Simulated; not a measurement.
# Phonon spectrum of Ca₃P₂

These are results of DFT PBE, scalar-relativistic, plane waves, PAW, not measurements. Settings: 420 eV plane-wave cutoff, Γ-centred 6×6×10 mesh, Fermi-Dirac smearing of 0.15 eV. No spin polarisation. Phonons by linear response, acoustic sum rule imposed.

The cell, relaxed at this level:
```yaml
crystal:
  lattice:
    - [7.48735, 0.00000, 0.00000]
    - [-3.74368, 6.48424, 0.00000]
    - [0.00000, 0.00000, 3.82057]
  atoms:
    - { symbol: Ca, position: [0.50000, 0.50000, 0.00000] }
    - { symbol: Ca, position: [0.00000, 0.50000, 0.00000] }
    - { symbol: Ca, position: [0.50000, 0.00000, 0.00000] }
    - { symbol: P, position: [0.33333, 0.66667, 0.50000] }
    - { symbol: P, position: [0.66667, 0.33333, 0.50000] }
```

It was reached by relaxing an invented guess, and it needn't be the stable form of this composition. In a metal, frequencies and elastic constants depend on the k mesh and the smearing, soft modes and shear constants most. Some empty bands missed the eigensolver's threshold. The q mesh is coarse, so values between its points are rough.

Force constants from linear response on a 1×1×2 q mesh.

(1) Is the structure dynamically stable on the q mesh?

(2) Give the frequencies (cm⁻¹) at the zone-boundary points of high symmetry (interpolated where a point lies off the q mesh).

Results:

(1) No: at q = (0.000, 0.000, -0.500) a mode is imaginary, 23i cm⁻¹.

(2)
| point | q | frequencies |
| --- | --- | --- |
| M | 0.500 0.000 0.000 | 49 70 104 105 109 130 136 157 189 218 229 240 246 249 253 |
| K | 0.333 0.333 0.000 | 86 86 88 88 115 121 136 175 175 212 235 235 250 250 250 |
| A | 0.000 0.000 0.500 | 23i 110 110 136 136 176 176 179 181 181 234 234 253 294 297 |
| L | 0.500 0.000 0.500 | 64 101 121 133 152 173 174 178 180 183 232 236 244 292 294 |
| H | 0.333 0.333 0.500 | 83 83 124 131 163 163 172 181 181 183 231 240 240 293 293 |

The PBE phonon run behind this took 6 min of wall time on one thread of Arm Neoverse V2, with a peak memory of 1.6 GiB. The command was `dft run input.yaml --threads 1 --pin off --max-ram 2560MiB --backend cpu --events-out ev --progress --plain --runs-dir out`. The host was shared, and the program was a development build.
